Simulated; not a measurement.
Input and command of a calculation (plane waves; scalar-relativistic PAW potentials unless the input names others):

```yaml
crystal:
  lattice:
    - [2.5043511595, 0.0, 0.0]
    - [-1.2521755797, 2.1688317241, 0.0]
    - [0.0, 0.0, 2.4847080449]
  atoms:
    - { symbol: Co, position: [0.6666666667, 0.3333333333, 0.0], spin: 0.88 }
    - { symbol: H, position: [0.0, 0.0, 0.5] }
basis:
  ecutwfc: "14.7 Ry"
kpoints:
  mp_grid: { grid: [12, 12, 11] }
hamiltonian:
  xc: pbe
scf:
  occupations: { method: gaussian, width: 0.1 }
  convergence: { dr2_threshold: 1.0e-11 }
output:
  forces: true
  eigenvalues: true
  stress: true
magnetization:
  spin_polarized: true
```

```bash
dft run input.yaml --threads 1 --pin off --max-ram 2560MiB --backend cpu --events-out ev --progress --plain --runs-dir out
```

Abridged log:
```
Warning: basis.ecutwfc = 200.00368890 eV is below the records' recommended 420 eV, and the density's cutoff is lower with it unless basis.ecutrho_ratio is high enough to keep the records' density cutoff: compare with a run at a higher cutoff
Pseudopotentials: kind: paw
Pseudopotential: Co, paw, valence charge 17, recommended cutoff 420 eV (normal)
Pseudopotential: H, paw, valence charge 1, recommended cutoff 420 eV (normal)
Functional definition: PBE
Crystal: 2 atoms, lattice volume = 13.496 Å³
Basis set: ecut = 200.00368890 eV, 83 PW (Γ), exchange–correlation on 24×24×24 points (8 copies of the dense FFT grid, shifted against one another)
Bands: 14, of which v1, the nominal top of the filled ones, is band 9 counted from 1 (8 counted from 0)
Symmetry: 12 space group operations
Space group: P-6m2 (ITA 187), of the structure as read, at distance tolerance 2.4e-5 Å
Magnetic group: BNS 187.209 (UNI 1439), of the structure as read, at distance tolerance 2.4e-5 Å
k-points: 114 of 1584 (time reversal used)
Initial density: superposition of atomic densities (chi_scale 0.1, normalization cell)
Starting moments: Σ|m| = 0.88 μB on 1 of 2 sites
Initial wavefunctions: pseudopotential atomic-orbital guess
Functional: x = pbe(κ = 0.804, μ = 0.21951497), c = pbe(β = 0.06672455)
SCF iter   1: F=—  HF=-5124.359239 eV  |F-HF|=—  |Δ(HF+E_count)|=         —  Δρ=2.48e-1 (↑2.48e-1 ↓2.27e-1) dr2=1.26e1  dr2_m=2.66e-2  M=0.735 μB ∫|m|=0.776 μB  β_m=0.30  ethr=3.10e-3  ⟨swp⟩=4.0  Hψ=13366  notcnv=0
Mixer restart at iter 1: flushing history
SCF iter   2: F=—  HF=-5117.486679 eV  |F-HF|=—  |Δ(HF+E_count)|=    6.87e0  Δρ=1.24e-1 (↑6.81e-2 ↓1.24e-1) dr2=3.07e-1  dr2_m=9.33e-1  M=1.392 μB ∫|m|=1.466 μB  β_m=0.34  ethr=3.10e-3  ⟨swp⟩=2.0  Hψ=8080  notcnv=0  defer=128
SCF iter   3: F=—  HF=-5118.154299 eV  |F-HF|=—  |Δ(HF+E_count)|=   6.68e-1  Δρ=9.32e-2 (↑9.32e-2 ↓2.87e-2) dr2=1.16e0  dr2_m=2.69e-1  M=1.304 μB ∫|m|=1.376 μB  β_m=0.56  ethr=1.71e-3  ⟨swp⟩=2.4  Hψ=7677  notcnv=0  defer=117
SCF iter   4: F=—  HF=-5119.830740 eV  |F-HF|=—  |Δ(HF+E_count)|=    1.68e0  Δρ=4.77e-2 (↑4.77e-2 ↓1.49e-2) dr2=2.55e-1  dr2_m=8.34e-2  M=1.199 μB ∫|m|=1.271 μB  β_m=0.68  ethr=1.71e-3  ⟨swp⟩=2.0  Hψ=5813  notcnv=0  defer=118
SCF iter   5: F=—  HF=-5120.124692 eV  |F-HF|=—  |Δ(HF+E_count)|=   2.94e-1  Δρ=1.99e-2 (↑7.34e-3 ↓1.99e-2) dr2=1.33e-2  dr2_m=2.16e-2  M=1.172 μB ∫|m|=1.242 μB  β_m=0.84  ethr=1.41e-3  ⟨swp⟩=2.0  Hψ=5712  notcnv=0  defer=111
SCF iter   6: F=—  HF=-5120.121254 eV  |F-HF|=—  |Δ(HF+E_count)|=   3.44e-3  Δρ=4.85e-3 (↑4.11e-3 ↓4.85e-3) dr2=4.86e-5  dr2_m=2.47e-3  M=1.180 μB ∫|m|=1.251 μB  β_m=0.92  ethr=7.41e-5  ⟨swp⟩=1.4  Hψ=4943  notcnv=0  defer=110
SCF iter   7: F=—  HF=-5120.121122 eV  |F-HF|=—  |Δ(HF+E_count)|=   1.32e-4  Δρ=2.05e-3 (↑1.98e-3 ↓2.05e-3) dr2=4.82e-6  dr2_m=5.01e-4  M=1.182 μB ∫|m|=1.253 μB  β_m=0.90  ethr=2.70e-7  ⟨swp⟩=2.5  Hψ=4652  notcnv=0  defer=110
SCF iter   8: F=—  HF=-5120.121097 eV  |F-HF|=—  |Δ(HF+E_count)|=   2.48e-5  Δρ=1.12e-3 (↑1.02e-3 ↓1.12e-3) dr2=1.43e-6  dr2_m=1.42e-4  M=1.183 μB ∫|m|=1.254 μB  β_m=0.95  ethr=2.68e-8  ⟨swp⟩=2.0  Hψ=4156  notcnv=0  defer=110
SCF iter   9: F=—  HF=-5120.121088 eV  |F-HF|=—  |Δ(HF+E_count)|=   9.26e-6  Δρ=2.73e-4 (↑2.28e-4 ↓2.73e-4) dr2=3.55e-7  dr2_m=7.64e-6  M=1.183 μB ∫|m|=1.255 μB  β_m=0.97  ethr=7.93e-9  ⟨swp⟩=2.0  Hψ=4302  notcnv=0  defer=110
SCF iter  10: F=—  HF=-5120.120812 eV  |F-HF|=—  |Δ(HF+E_count)|=   2.77e-4  Δρ=3.01e-5 (↑2.00e-5 ↓3.01e-5) dr2=7.40e-8  dr2_m=2.43e-8  M=1.183 μB ∫|m|=1.255 μB  β_m=0.99  ethr=1.97e-9  ⟨swp⟩=2.2  Hψ=5328  notcnv=0  defer=110
SCF iter  11: F=—  HF=-5120.120812 eV  |F-HF|=—  |Δ(HF+E_count)|=   4.57e-8  Δρ=7.00e-6 (↑2.20e-6 ↓7.00e-6) dr2=2.63e-9  dr2_m=1.05e-9  M=1.183 μB ∫|m|=1.255 μB  β_m=0.99  ethr=4.11e-10  ⟨swp⟩=1.8  Hψ=3721  notcnv=0  defer=110
SCF iter  12: F=—  HF=-5120.120812 eV  |F-HF|=—  |Δ(HF+E_count)|=   4.12e-9  Δρ=2.57e-6 (↑2.30e-6 ↓2.57e-6) dr2=1.68e-9  dr2_m=1.98e-11  M=1.183 μB ∫|m|=1.255 μB  β_m=0.87  ethr=1.46e-11  ⟨swp⟩=2.2  Hψ=4338  notcnv=0  defer=110
SCF iter  13: F=—  HF=-5120.120812 eV  |F-HF|=—  |Δ(HF+E_count)|=  3.66e-10  Δρ=6.30e-7 (↑4.99e-7 ↓6.30e-7) dr2=8.87e-11  dr2_m=3.93e-12  M=1.183 μB ∫|m|=1.255 μB  β_m=0.84  ethr=9.36e-12  ⟨swp⟩=2.1  Hψ=4180  notcnv=0  defer=110
SCF iter  14: F=—  HF=-5120.120812 eV  |F-HF|=—  |Δ(HF+E_count)|=  7.46e-11  Δρ=1.32e-7 (↑1.30e-7 ↓1.32e-7) dr2=4.41e-12  dr2_m=3.17e-13  M=1.183 μB ∫|m|=1.255 μB  β_m=0.92  ethr=1.00e-12  ⟨swp⟩=1.3  Hψ=3367  notcnv=0  defer=110
SCF iter  15: F=-5120.120812 eV  HF=-5120.120812 eV  |F-HF|=1.82e-12  |Δ(HF+E_count)|=    0.00e0  Δρ=1.84e-8 (↑1.18e-8 ↓1.84e-8) dr2=2.98e-14  dr2_m=9.39e-15  M=1.183 μB ∫|m|=1.255 μB  ethr=1.00e-12  ⟨swp⟩=3.9  Hψ=10850  notcnv=0
SCF 1 converged in 15 iterations: F = -5120.120812 eV  dr2 = 2.98e-14
SCF converged after 15 iterations
Magnetization: 1.1833 μB (9.5916 up, 8.4084 down)
Absolute magnetization: 1.2551 μB (∫|ρ↑−ρ↓|, with the PAW one-centre terms)
Spin contamination: 0.0069 ħ² per cell (⟨S²⟩ above its minimum at these occupations)
Per-site moments (μB) at R_I (Å): [(1.11372026, 0.78635474), (-0.01443320, 0.78635474)]
Free energy (F): -5120.120812 eV
Harris-Foulkes:  -5120.120812 eV  (|F-HF|=1.82e-12)
Internal energy: -5120.108055 eV  (E = F + TS)
E sigma→0 (E₀):  -5120.114433 eV
Entropy (-TS):   -0.012756 eV (-6.378 meV/atom)
Fermi energy:    14.616003 eV
--- Forces (eV/Å), atoms counted from 1 ---
  atom   1  Co     0.00000000     0.00000000     0.00000000
  atom   2  H      0.00000000     0.00000000     0.00000000
--- Stress (GPa, compression-positive) ---
      -38.183873       0.000000       0.000000
        0.000000     -38.183873       0.000000
        0.000000       0.000000     -50.941318
  P = ⅓ Tr σ = -42.4364 GPa (-424.364 kbar)
```

Apart from outputs, empty bands and the relaxation, which only the reference makes, the input differs from a reference run on usual settings in kpoints.mp_grid.grid: [24, 24, 22] → [12, 12, 11]; basis.ecutwfc: 420 → "14.7 Ry"; scf.convergence.dr2_threshold: not typed → 1e-11. The reference, at the same geometry, ended its own course with pressure 0.02 GPa, largest force 0.000 eV/Å, no gap on the mesh. This run converged in 15 SCF iterations with an energy at zero smearing 10.7 eV/atom above the reference's, pressure -42.44 GPa, largest force 0.000 eV/Å, no gap on the mesh. Its k mesh and cutoff are looser than usual, and the result moved.

Time: 4.7 s on 1 thread of Arm Neoverse V1 (shared host), peak memory 0.26 GiB.